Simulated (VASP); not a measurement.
Write the native input for VASP 6.6.1 that does the following.

* Task: relaxation of the atoms
* Functional: LDA
* Potentials or basis: VASP PAW LDA potentials, release 64 (Cr_pv)
* Cutoff: 520 eV
* k mesh: 9 × 6 × 1
* Occupations: methfessel-paxton, width 0.1 eV
* Spin: no spin polarisation
* Dipole correction: yes
* Further INCAR settings: ALGO = Fast; EDIFF = 1e-06; IBRION = 2; EDIFFG = -0.02; NSW = 90

The structure of Cr lies in POSCAR:

```
Cr
1.0
    3.8135683000      0.0000000000      0.0000000000
    0.0000000000      5.3932000000      0.0000000000
    0.0000000000      0.0000000000     30.2084777900
Cr
16
Direct
    1.0000000000      0.7500000000      0.3986292900
    0.5000000000      0.5000000000      0.3986292900
    1.0000000000      0.2500000000      0.3986292900
    0.5000000000      0.0000000000      0.3986292900
    1.0000000000      0.5000000000      0.4662108600
    0.5000000000      0.2500000000      0.4662108600
    1.0000000000      0.0000000000      0.4662108600
    0.5000000000      0.7500000000      0.4662108600
    1.0000000000      0.2500000000      0.5337924300
    0.5000000000      1.0000000000      0.5337924300
    0.0000000000      0.7500000000      0.5337924300
    0.5000000000      0.5000000000      0.5337924300
    1.0000000000      0.0000000000      0.6013707100
    0.5000000000      0.7500000000      0.6013707100
    0.0000000000      0.5000000000      0.6013707100
    0.5000000000      0.2500000000      0.6013707100
```

The cell was built by a generator and needn't be a form met in nature.

The input as run:

INCAR

```
SYSTEM = Cr
PREC = Accurate ; ENCUT = 520
EDIFF = 1E-6 ; ISMEAR = 1
SIGMA = 0.1 ; LREAL = .FALSE.
LASPH = .TRUE. ; NELM = 120
ALGO = Fast ; ISIF = 2
LWAVE = .FALSE. ; LCHARG = .FALSE.
LDIPOL = .TRUE. ; IDIPOL = 3
DIPOL = 0.5 0.5 0.500 ; IBRION = 2
NSW = 90 ; EDIFFG = -0.02
KPAR = 4
```

KPOINTS

```
Automatic mesh
0
G
  9 6 1
  0 0 0
```

Potentials or basis: VASP PAW LDA potentials, release 64 (Cr_pv).

Run with:

```bash
$ cat potpaw_LDA.64/Cr_pv/POTCAR > POTCAR
$ mpirun -np 4 vasp_std > vasp.out
```

Results of the run:

```json
{
  "Energy gained by relaxing": "7.8 meV/atom",
  "Ionic steps": "5",
  "Largest force after relaxing": "0.017 eV/Å",
  "Band gap on the k mesh": "none (metal or under the smearing width)"
}
```

Caveat: the run has no spin polarisation.

Wall time 42 min on 4 MPI ranks on Intel(R) Xeon(R) 6975P-C (Granite Rapids), with other jobs on the host, peak memory 1.1 GiB a rank.
